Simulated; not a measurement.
**Formation energy of ScF₃ (ReO3-type structure)**

Level of theory: DFT, r²SCAN, scalar-relativistic, no spin polarisation; plane waves to 500 eV with PAW datasets, Γ-centred 6×6×6 mesh, 0.05 eV Gaussian smearing; PAW files: the program's generated set soft_2.

The start was a prototype's sites filled with these elements; the Crystallography Open Database holds the compound in this structure. The ideal cubic cell shuts out tilts of the octahedra, which such structures often take.

Symmetry: Pm-3m, No. 221, cubic system. Conventional cell: a = 4.030 Å, b = 4.030 Å, c = 4.030 Å, α = 90.00°, β = 90.00°, γ = 90.00°. Around Sc (site symmetry m-3m) lie 6 F at 2.02 Å. F (site symmetry 4/mmm) is surrounded by 2 Sc at 2.02 Å. (Neighbours are counted to 15 % beyond the shortest distance.)

The elements were computed in their standard states (gases as isolated molecules) with the same datasets, cutoff and functional. Absolute energies hang on the potentials; compare differences alone.

Energy of the relaxed cell (4 atoms, smearing extrapolated to zero): -4578.202 eV. Elements, in eV/atom: Sc -2140.571, F -806.856.

Task: What is the formation energy?

Result: [-4578.202 − (1 × -2140.571 + 3 × -806.856)] / 4 = -4.27 eV/atom, or -412 kJ per mole of atoms.

The value is for 0 K, without zero-point energy and without any correction for the binding of gas molecules. Uncorrected semilocal values for oxides, chalcogenides and halides often miss by tenths of an eV an atom. A negative value shows stability against the elements alone, not against other compounds or structures.

Bader charges against formal ones: Sc +2.29 (+3), F −0.76 (−1). The cations give up 76 % of the formal charge; Bader charges stay under formal ones because the anions' density reaches into the cations' basins.

Formal charges Sc³⁺, F⁻ balance and leave closed shells on every ion, so a band insulator is expected, and the gap is 6.98 eV.

Kohn–Sham gaps of semilocal functionals lie under measured ones, often by a third or more.

The r2SCAN single point behind this (4 atoms in its input) took 5.8 s (wall time) on 4 threads of AMD EPYC 9R45 (Zen 5), with a peak memory of 0.51 GiB. Launch command: `dft run input.yaml --threads 4 --pin off --max-ram 7168MiB --backend cpu --events-out ev --progress --plain --runs-dir out`. The host was shared, so the time is rough. The program was a development build.
